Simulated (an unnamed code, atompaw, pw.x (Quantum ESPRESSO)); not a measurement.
# phosphorus: does the PAW (atompaw) potential hold in the solid?

atompaw 4.2.0.5 input, output lines left out:

```
P 15
GGA-PBESOL scalarrelativistic loggrid 1500 logderivrange -3 5 201
3 3 0 0 0 0
3 0 1
3 1 4
0 0 0
c
c
v
c
v
2
1.95 1.80 1.40 1.65
y
1.5
n
y
0.25
n
y
0.5
n
custom polynom gramschmidtortho sinc
3 0.5 troulliermartins
1.95
1.85
1.80
1.95
1.95
```

Atomic tests: cutoffs needed: 10 Ry and 15 Ry (the cutoffs (Ry, on a coarse ladder) from which the occupation-weighted sum of valence levels, in a spherical-Bessel basis at the reference potential, stays within 10 and 1 mRy of its value at 400 Ry); ghost test: no extra level below or beside the all-electron valence levels (s, p, d, f tested) (spherical-Bessel basis up to 400 Ry, 20 bohr box); lowest eigenvalue of the overlap operator: 0.29 (s channel).

Crystal test: diamond P in pw.x 7.5, no spin, 9³ k-points, Fermi–Dirac smearing 0.01 Ry, cutoffs 40/400 Ry. The reference is all-electron LAPW (unnamed code) with the same functional, mesh and smearing; V0 and B0 come from Birch–Murnaghan fits to the pressures at five volumes. Errors are pseudo minus all-electron; Δ is the rms difference of the E(V) curves that follow from these fits, minima aligned, over ±6 % about the mean V0. Mesh and smearing are coarse, so the numbers serve the comparison and aren't converged zero-temperature values; the lattice is a test structure that the element need not adopt.

```json
{"V (Å³/atom)": "18.573", "P all-electron (GPa)": "2.39", "P pseudo (GPa)": "3.85"}
{"V (Å³/atom)": "19.061", "P all-electron (GPa)": "1.03", "P pseudo (GPa)": "2.38"}
{"V (Å³/atom)": "19.550", "P all-electron (GPa)": "-0.20", "P pseudo (GPa)": "1.04"}
{"V (Å³/atom)": "20.039", "P all-electron (GPa)": "-1.32", "P pseudo (GPa)": "-0.18"}
{"V (Å³/atom)": "20.527", "P all-electron (GPa)": "-2.35", "P pseudo (GPa)": "-1.29"}
```

All-electron: a0 = 5.380 Å (V0 = 19.47 Å³/atom), B0 = 47.6 GPa.

Pseudopotential: mean pressure error (GPa): +1.25; a0 (Å): 5.426; a0 error (%): +0.84; B0 error (%): +1.5; Δ (meV/atom): 5.2. This is a poor potential for the solid. The logarithmic derivative shows an extra or strongly shifted pseudo pole above the reference energy (d near 1.76 Ry).

Problem. At the middle volume, how do free energy and pressure move when the wave cutoff is lowered (ecutrho held at 400 Ry)?

Solution.

```tsv
cutoff (Ry)	shift of F (meV/atom)	shift of P (GPa)
18	+47.4	+0.39
24	+20.1	+0.08
32	+4.8	+0.02
```

The run at the middle volume (35 k-points, 10 iterations) took about 16 s on one core of a shared host (AMD EPYC 7R43 64-Core Processor, 256 threads, 1004 GiB, load 79).
